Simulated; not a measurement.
All numbers below come from DFT PBE, scalar-relativistic, plane waves, PAW. Cutoff 420 eV, Γ-centred meshes of about 0.25 Å⁻¹ or finer for metals and 0.3 Å⁻¹ for insulators (2π included), Gaussian smearing. No spin polarisation.

These are static total energies at zero pressure.

Two relaxed structures of Ti3Te3Mo2:

A.

Space group Pmmm (No. 47). a = 3.501 Å, b = 4.515 Å, c = 9.331 Å, α = 90.00°, β = 90.00°, γ = 90.00°
```json
{"atom": "Ti", "site": "1b", "symmetry": "mmm", "x": "0.5000", "y": "0.0000", "z": "0.0000"}
{"atom": "Ti", "site": "1g", "symmetry": "mmm", "x": "0.0000", "y": "0.5000", "z": "0.5000"}
{"atom": "Ti", "site": "1e", "symmetry": "mmm", "x": "0.0000", "y": "0.5000", "z": "0.0000"}
{"atom": "Te", "site": "2t", "symmetry": "mm2", "x": "0.5000", "y": "0.5000", "z": "0.2298"}
{"atom": "Te", "site": "1d", "symmetry": "mmm", "x": "0.5000", "y": "0.0000", "z": "0.5000"}
{"atom": "Mo", "site": "2q", "symmetry": "mm2", "x": "0.0000", "y": "0.0000", "z": "0.2392"}
```

B.

Space group P4mm (No. 99). a = 3.465 Å, b = 3.465 Å, c = 12.539 Å, α = 90.00°, β = 90.00°, γ = 90.00°
```json
{"atom": "Ti", "site": "1a", "symmetry": "4mm", "x": "0.0000", "y": "0.0000", "z": "0.5104"}
{"atom": "Ti", "site": "1a", "symmetry": "4mm", "x": "0.0000", "y": "0.0000", "z": "0.9839"}
{"atom": "Ti", "site": "1a", "symmetry": "4mm", "x": "0.0000", "y": "0.0000", "z": "0.2394"}
{"atom": "Te", "site": "1b", "symmetry": "4mm", "x": "0.5000", "y": "0.5000", "z": "0.6402"}
{"atom": "Te", "site": "1b", "symmetry": "4mm", "x": "0.5000", "y": "0.5000", "z": "0.1084"}
{"atom": "Te", "site": "1b", "symmetry": "4mm", "x": "0.5000", "y": "0.5000", "z": "0.3748"}
{"atom": "Mo", "site": "1a", "symmetry": "4mm", "x": "0.0000", "y": "0.0000", "z": "0.7741"}
{"atom": "Mo", "site": "1b", "symmetry": "4mm", "x": "0.5000", "y": "0.5000", "z": "0.8787"}
```

Question: Which form is favoured at zero pressure, and by what margin per atom?

Answer: B is lower, by 163 meV/atom. A has space group Pmmm (No. 47), 18.4 Å³/atom and no gap on its mesh; B has space group P4mm (No. 99), 18.8 Å³/atom and no gap. Counting Te atoms around Mo and Ti (those within 1.25 times the shortest such distance or 1.15 times the sum of covalent radii, 1.27 where that leaves under three; a slash parts the counts of unlike sites), A has Ti 4/8, Mo 6 and B has Ti 4/8, Mo 2/4. In A, around Ti on its first site lie 4 Mo at 2.84 Å, 4 Ti at 2.86 Å, 4 Te at 3.11 Å and 2 Ti at 3.50 Å; around Te on a site of symmetry mm2 lie 2 Ti at 2.77 Å, 4 Mo at 2.86 Å, 4 Ti at 3.07–3.11 Å and 4 Te at 3.38–3.50 Å; Mo is surrounded by 2 Ti at 2.84 Å, 6 Te at 2.86–3.00 Å, 4 Ti at 3.17–3.32 Å and 2 Mo at 3.50 Å; 3 more sites not described. In B, Ti on its first site is surrounded by 8 Te at 2.94–2.98 Å, 1 Mo at 3.31 Å and 5 Ti at 3.40–3.47 Å; around Te on its first site lie 4 Ti at 2.94 Å, 5 Mo at 2.97–2.99 Å and 5 Te at 3.33–3.47 Å; around Mo on its first site lie 1 Ti at 2.63 Å, 4 Mo at 2.78 Å, 4 Te at 2.97 Å, 1 Ti at 3.31 Å and 4 Mo at 3.47 Å; 5 more sites not described. Both come from trial cells of a structure search.

Spin–orbit coupling, which can matter for Te, is left out. Trial moments fell under 0.15 μB along the way in Pmmm and P4mm; another start might hold them. With atoms moved at random, B came back. A had no clear such test and can be a saddle point.

Wall time of the runs, where recorded: PBE single point (2 runs, 8 atoms), 81 to 93 s each on one thread; PBE cell relaxation (2 runs, 8 atoms), 5.5 to 6.3 min each on one thread; PBE phonon run, 13 min on 3 threads. They ran on Intel Xeon Platinum 8259CL (Skylake/Cascade Lake). Launch command of the longest: `dft run input.yaml --threads 3 --pin off --max-ram 7680MiB --backend cpu --events-out ev --progress --plain --runs-dir out`. This isn't a like-for-like benchmark. The hosts were shared with other jobs. The program was a development build.
